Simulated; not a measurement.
## InBi2B (ordering on zincblende) by several functionals

All numbers come from an electronic-structure code. Simulation only: non-magnetic, and no claim that this is the phase found in nature.

The cell is InBi2B, ordered on the zincblende lattice (R3m) with 4 atoms a cell; cell and atoms were relaxed with r2SCAN. The symmetry is R3m (No. 160, trigonal); a = 4.269 Å, c = 22.252 Å in the conventional setting, 29.27 Å³ an atom. B has 4 Bi at 2.38–2.56 Å; In has 4 Bi at 2.84–2.92 Å; Bi has 3 B at 2.56 Å and 1 In at 2.92 Å; Bi has 1 B at 2.38 Å and 3 In at 2.84 Å.

```
CELL_PARAMETERS angstrom
2.13459 1.23241 7.41730
-2.13459 1.23241 7.41730
0.00000 -2.46481 7.41730
ATOMIC_POSITIONS crystal
B 0.99892 0.99892 0.99892
In 0.49514 0.49514 0.49514
Bi 0.36379 0.36379 0.36379
Bi 0.89216 0.89216 0.89216
```

Gaps on the r2SCAN cell, each the least over its mesh and the special points:
```
  level  k mesh             gap (eV)  kind  edges  least direct gap (eV)       rough cost
    PBE   8×8×8  none (overlap 1.22)     –      –                      –  14 core-seconds
PBE+SOC   8×8×8  none (overlap 0.69)     –      –                      –  70 core-seconds
 r2SCAN   8×8×8  none (overlap 1.12)     –      –                      –  26 core-seconds
```
All runs use a smearing of 0.02 eV.
Wave cutoffs: 420 eV, 500 eV (r2SCAN).
Points off the special ones are mesh points or PBE's searched band edges, reused at the other levels.
Costs come from shared machines and give only the order; PBE's includes the band path.

With r2SCAN the bands overlap by 1.12 eV (counted from 1, band 23 peaks at Γ–T (0.25 of the way from Γ) and band 24 bottoms out at F): no gap. PBE+SOC gives no gap: the lowest nominally empty band dips 0.69 eV below the top of the last filled one (its bottom at F, the top at L–Γ (0.75 of the way from L)), so the cell is a metal or semimetal at this level.

No level opens a gap, but no hybrid is among them, and semilocal functionals can close a real gap.

Only the levels marked +SOC include spin-orbit coupling.
